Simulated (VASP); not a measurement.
**VASP 6.6.1 run: Mg₂Sn**

INCAR

```
IBRION = -1
SIGMA = 0.02
ISYM = 0
ENCUT = 520
GGA = PE
LCHARG = .FALSE.
PREC = Single
NBANDS = 16
EDIFF = 1E-7
LREAL = .FALSE.
LASPH = .TRUE.
ISMEAR = -1
LWAVE = .FALSE.
NELM = 120
NSW = 0
ISIF = 2
```

KPOINTS

```
KPOINTS created by Atomic Simulation Environment
0
Gamma
4 4 4
0 0 0
```

POSCAR

```
Sn Mg
 1.0000000000000000
     0.0640874817000000    3.3764240581000000    3.3764240581000000
     3.3764240581000000    0.0640874817000000    3.3764240581000000
     3.3764240581000000    3.3764240581000000    0.0640874817000000
 Sn  Mg
   1   2
Cartesian
  0.0000000000000000 -0.0000000000000000  0.0000000000000000
  1.6956956798804390  1.6956956798804390  1.6956956798804386
  5.1212399180195636  5.1212399180195636  5.1212399180195618
```

The recommended PBE PAW datasets give the neutral cell 18 valence electrons.

Command

```
mpirun -np 1 vasp_std
```

Q: Predict the outcome of this run.

A: It converged. Results: gap between bands v and c on the k mesh -0.23 eV (bands overlap: a metal); least direct gap on the k mesh 1.43 eV; pressure 2.6 GPa; largest force 0.05 eV/Å. Band v is the last that the valence electrons fill when counted band by band, and c is the next.

OSZICAR

```
N       E                     dE             d eps       ncg     rms          rms(c)
DAV:   1     0.967907386452E+02    0.96791E+02   -0.84533E+03  1152   0.118E+03
DAV:   2    -0.588970915412E-01   -0.96850E+02   -0.94087E+02  1224   0.297E+02
DAV:   3    -0.734669840961E+01   -0.72878E+01   -0.72336E+01  1528   0.738E+01
DAV:   4    -0.752680138391E+01   -0.18010E+00   -0.18008E+00  1344   0.126E+01
DAV:   5    -0.753462058715E+01   -0.78192E-02   -0.78192E-02  1768   0.238E+00    0.344E+00
DAV:   6    -0.727339281881E+01    0.26123E+00   -0.22806E-01  1456   0.196E+00    0.187E+00
DAV:   7    -0.721351430034E+01    0.59879E-01   -0.16790E-01  1400   0.262E+00    0.538E-01
DAV:   8    -0.721537332602E+01   -0.18590E-02   -0.13883E-02  1472   0.138E+00    0.217E-01
DAV:   9    -0.721577924796E+01   -0.40592E-03   -0.57959E-04  1208   0.239E-01    0.537E-02
DAV:  10    -0.721585197194E+01   -0.72724E-04   -0.96423E-05  1440   0.976E-02    0.117E-02
DAV:  11    -0.721587002361E+01   -0.18052E-04   -0.43814E-05  1184   0.507E-02    0.795E-03
DAV:  12    -0.721587005738E+01   -0.33773E-07   -0.96024E-07  1552   0.120E-02
   1 F= -.72158701E+01 E0= -.72152825E+01  d E =-.117508E-02
```

Standard output (part)

```
POSCAR found type information on POSCAR SnMg
 POSCAR found :  2 types and       3 ions
 LDA part: xc-table for (Slater+PW92), standard interpolation
 POSCAR, INCAR and KPOINTS ok, starting setup
 WAVECAR not read
 entering main loop
```

These settings aren't sound, so the numbers aren't properties of the crystal.

On sound settings PBE gives a gap of -0.23 eV on its mesh and a pressure of 2.5 GPa for the intended cell.

The VASP run behind this (3 atoms in its input) took 29 s of wall time on one MPI rank of Intel Xeon Platinum 8488C. The host was shared with other jobs.
